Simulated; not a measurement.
Trial structure of LaBr3, not yet relaxed:

```cif
data_structure
_symmetry_space_group_name_H-M 'P 1'
_symmetry_Int_Tables_number 1
_cell_length_a 6.2995
_cell_length_b 6.2995
_cell_length_c 6.2995
_cell_angle_alpha 128.546
_cell_angle_beta 128.546
_cell_angle_gamma 75.742
_cell_volume 148.73
loop_
_atom_site_label
_atom_site_type_symbol
_atom_site_fract_x
_atom_site_fract_y
_atom_site_fract_z
_atom_site_occupancy
La1 La 0.00000 0.00000 0.00000 1
Br1 Br 0.50000 0.50000 0.00000 1
Br2 Br 0.72630 0.72630 0.00000 1
Br3 Br 0.27370 0.27370 0.00000 1
```

Method: DFT PBE, scalar-relativistic, plane waves, PAW. Settings: cutoff 420 eV, Γ-centred mesh 4×4×4 on the computed 4-atom cell, Gaussian smearing of 0.10 eV; no spin polarisation.

Energies over the elements count from the elements' standard structures at the same level, with no fitted energy shifts. The references include crystalline Br.

Q: Estimate its pressure, forces and energy as it stands.

A: The pressure is 11.4 GPa (the mean over three directions, positive in compression), the largest force is 5.34 eV/Å, and the energy is +0.18 eV/atom against the elements. The shortest distance is 2.25 Å.

Q: How much does it gain on relaxing, and where does it end?

A: Relaxing gains about 1.8 eV/atom in 32 ionic steps and ends at −1.638 eV/atom on the finer mesh. The symmetry stays I4/mmm (No. 139). The volume per atom grows by 22.2 %, from 37.2 to 45.5 Å³. The shortest distance goes from 2.25 Å (Br–Br) to 2.72 Å (La–Br). The ratio c/a of the conventional cell changes by a factor of 2.08. Conventional cell: a = 4.582 Å, c = 17.322 Å. Around La lie 2 Br at 2.72 Å and 4 Br at 3.24 Å; Br on a site of symmetry 4/mmm is surrounded by 4 La at 3.24 Å; Br on a site of symmetry 4mm has 1 La at 2.72 Å.

The last run used an 8×8×8 mesh for its 4-atom cell and Gaussian smearing of 0.02 eV. Weakly bound directions are ill-defined at this level, which has no dispersion term. The reference form of Br is held partly by dispersion forces, which this level lacks. The relaxation can't lower the symmetry of the start. Symmetry constrained the relaxation, so the result can be a saddle point.

Wall time of the runs with 4 atoms in the input, where recorded: PBE single point, 4.5 s; PBE cell relaxation (3 runs), 10 to 72 s each. They ran on one thread of Arm Neoverse V2. Launch command: `dft run input.yaml --threads 1 --pin off --max-ram 2560MiB --backend cpu --events-out ev --progress --plain --runs-dir out`. Each time covers all that its run computed. The hosts were shared with other jobs. The program was a development build.
